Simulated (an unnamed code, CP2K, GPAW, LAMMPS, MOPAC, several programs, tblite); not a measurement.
**Many methods on one cell: CsCl (rocksalt)**

CsCl built on the rocksalt prototype, relaxed with r2SCAN in the unnamed code, was computed with several methods. Space group Fm-3m (No. 225), cubic; a = 7.005 Å in the conventional setting, 42.96 Å³ an atom. Around Cs lie 6 Cl at 3.50 Å; around Cl lie 6 Cs at 3.50 Å. These are computed values for a spin-unpolarised cell that may be hypothetical; none is a measurement.

```xyz
2
Lattice="0.0000 3.5023 3.5023 3.5023 0.0000 3.5023 3.5023 3.5023 0.0000" Properties=species:S:1:pos:R:3 pbc="T T T"
Cs    0.0000    0.0000    0.0000
Cl    3.5023    3.5023    3.5023
```

Gaps and times are for a single point on this cell; volume and bulk modulus come from each method's own relaxation or energy curve at fixed shape. Times are rough, from shared hosts (Arm Neoverse V2), and each method has its own mesh and cell size. GFN1-xTB (tblite): levels, charges or heat of formation failed a check of plausibility, so no values are given. A star marks a curve whose lowest point is an end point. PM6 (MOPAC), PM7 (MOPAC), GFN1-xTB (tblite), GFN2-xTB (tblite) treat a cluster of cells at its zone centre, which samples few k points: where these miss a band edge, the gap comes out too large for that reason alone. Gaps from k meshes are read at a limited set of points (mesh, symmetry points, PBE's band edges), so each method's own least gap may be somewhat smaller. Force fields have no electrons; where one was fitted to this phase, its volume and modulus reflect the fit. xTB and the PM methods were fitted mostly to molecules, and can miss a solid's gap by electronvolts. Minimal bases can be far off for gaps. GLLB-SC's gap includes the derivative discontinuity. d marks a direct gap, i an indirect one (no mark: not told apart), a dash a value that wasn't computed or didn't pass its checks.

```tsv
method	kind	gap (eV)	own volume (Å³/atom)	bulk modulus (GPa)	atoms computed	processor time
ffield.eim (LAMMPS)	force field	–	–	–	2	–
light PBE (260 eV, its own mesh)	light plane-wave	4.90 i	–	–	2	0.54 s
PBE	semilocal	4.92 i	44.16	12	2	1.7 s
GFN1-xTB (tblite)	tight binding	–	–	–	64	–
PM7 (MOPAC)	semi-empirical	6.05	–	–	64	–
PM6 (MOPAC)	semi-empirical	8.64	–	–	64	–
GFN2-xTB (tblite)	tight binding	3.40	41.46	8	64	–
r2SCAN	semilocal	5.49 i	42.96	14	2	4.3 s
PBE/SZV (CP2K)	small basis	3.38 i	47.02*	–	2	–
GLLB-SC (GPAW)	model potential	9.37	–	–	2	–
PBE/DZVP (CP2K)	small basis	4.89 i	44.57	13	2	–
PBE/single zeta (GPAW)	small basis	4.73 d	–	–	2	–
```

Against r2SCAN (5.49 eV) the nearest gap at the points sampled is that of PBE (-0.56 eV) and the farthest that of GLLB-SC (GPAW) (+3.89 eV). r2SCAN is only a yardstick of convenience: semilocal gaps usually lie below measured ones, which GLLB-SC and hybrids aim to mend.

Volumes against r2SCAN's: PBE +2.8 %, GFN2-xTB (tblite) -3.5 %, PBE/DZVP (CP2K) +3.7 %.

Spin-orbit coupling is left out.
